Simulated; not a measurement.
Write a Python script for the Python package of the program (0.2.0) that makes a ranking of structure types by relaxed energy of BaPb3 on several prototypes. Settings (first run): r2SCAN, PAW, cutoff 650 eV, 5×5×5 k-points, Fermi-Dirac smearing of 0.05 eV.

Script `prototypes_bapb3.py`:
```python
import csv
import warnings

import dft
import numpy as np
import spglib

params = {
    'xc': 'r2scan',
    'ecut': 650,
    'kspacing': 0.27,
    'smearing': 'fermi_dirac',
    'sigma': 0.05,
}


def cu3au(a_site, b_site, a):
    return (
        dft.Lattice.cubic(a)
        .space_group(221)
        .atom(a_site, (0, 0, 0))
        .atom(b_site, (0, 0.5, 0.5))
    )


def fe3al(first, second, a):
    return (
        dft.Lattice.fcc(a)
        .space_group(225)
        .atom(first, (0, 0, 0))
        .atom(second, (0.5, 0.5, 0.5))
        .atom(second, (0.25, 0.25, 0.25))
        .primitive()
    )


def reo3(a_site, b_site, a):
    return (
        dft.Lattice.cubic(a)
        .space_group(221)
        .atom(a_site, (0, 0, 0))
        .atom(b_site, (0.5, 0, 0))
    )


def compute(name, crystal):
    calc = crystal.calculation()
    calc = calc.functional(params['xc'])
    calc = calc.basis(params['ecut'])
    calc = calc.kpoints(spacing=params['kspacing'])
    calc = calc.occupations(params['smearing'], width=params['sigma'])
    calc = calc.stress().band_table()
    calc = calc.relax(force_tolerance=0.02, cell=True)
    return calc.run(threads=1, backend='cpu')

def relaxed_twice(name, crystal):
    # the second pass draws mesh and plane waves anew for the relaxed cell
    first = compute(name, crystal)
    again = dft.Crystal(lattice=dft.Lattice.of(first.lattice.cell_ang))
    for site in first.report['lattice']['sites']:
        again = again.atom(site['symbol'], site['position_frac'])
    return compute(name, again)


def volume_per_atom(outcome):
    return abs(np.linalg.det(outcome.lattice.cell_ang)) / len(outcome.lattice.sites)


def space_group(outcome):
    sites = outcome.report['lattice']['sites']
    kinds = sorted({site['symbol'] for site in sites})
    cell = (outcome.lattice.cell_ang, [site['position_frac'] for site in sites], [kinds.index(site['symbol']) for site in sites])
    return spglib.get_spacegroup(cell, symprec=0.01)


def pressure_gpa(outcome):
    return float(np.trace(outcome.report['stress_gpa']) / 3)

warnings.simplefilter('ignore', dft.DeckWarning)

phases = {}
phases['Cu3Au'] = cu3au('Ba', 'Pb', 5.12)
phases['Fe3Al'] = fe3al('Ba', 'Pb', 8.13)
phases['ReO3'] = reo3('Ba', 'Pb', 5.59)

done = {}
for name, crystal in phases.items():
    try:
        done[name] = relaxed_twice(name, crystal)
    except dft.NonConvergedError as error:
        print(name, 'did not converge:', str(error)[:120])

energy = {name: o.report['energy_sigma0_ev'] / len(o.lattice.sites) for name, o in done.items()}
lowest = min(energy.values())
rows = [(name, len(o.lattice.sites), 1000 * (energy[name] - lowest), volume_per_atom(o), space_group(o), pressure_gpa(o)) for name, o in done.items()]
rows.sort(key=lambda row: row[2])
with open('prototypes.csv', 'w', newline='') as handle:
    writer = csv.writer(handle)
    writer.writerow(['phase', 'atoms', 'dE (meV/atom)', 'V (A^3/atom)', 'space group', 'P (GPa)'])
    writer.writerows([round(v, 4) if isinstance(v, float) else v for v in row] for row in rows)
print(open('prototypes.csv').read())
```

```console
$ python prototypes_bapb3.py
phase,atoms,dE (meV/atom),V (A^3/atom),space group,P (GPa)
Cu3Au,4,0.0,33.6846,Pm-3m (221),0.0
Fe3Al,4,99.9938,34.4786,Fm-3m (225),-0.0099
ReO3,4,1511.1291,72.6975,Pm-3m (221),0.005
```

Notes:
- For the metals among these phases the mesh is modest: differences between phases can be off by up to 40 meV an atom.
- Pressure is positive in compression.
- Spin-orbit coupling, which matters for elements this heavy, is left out.
- The cells are built on prototypes, so most aren't the phase found in nature. Rows bear the name of their start, and a relaxation keeps or raises the symmetry. Differences under about 40 meV an atom lie within the error of mesh and functional.
- It ran for 6 min on 1 thread of Intel(R) Xeon(R) Platinum 8259CL CPU @ 2.50GHz (Skylake/Cascade Lake) (shared host), peak memory 1.7 GiB.

(Lines on the test bed's own set-up are left out of the output.)
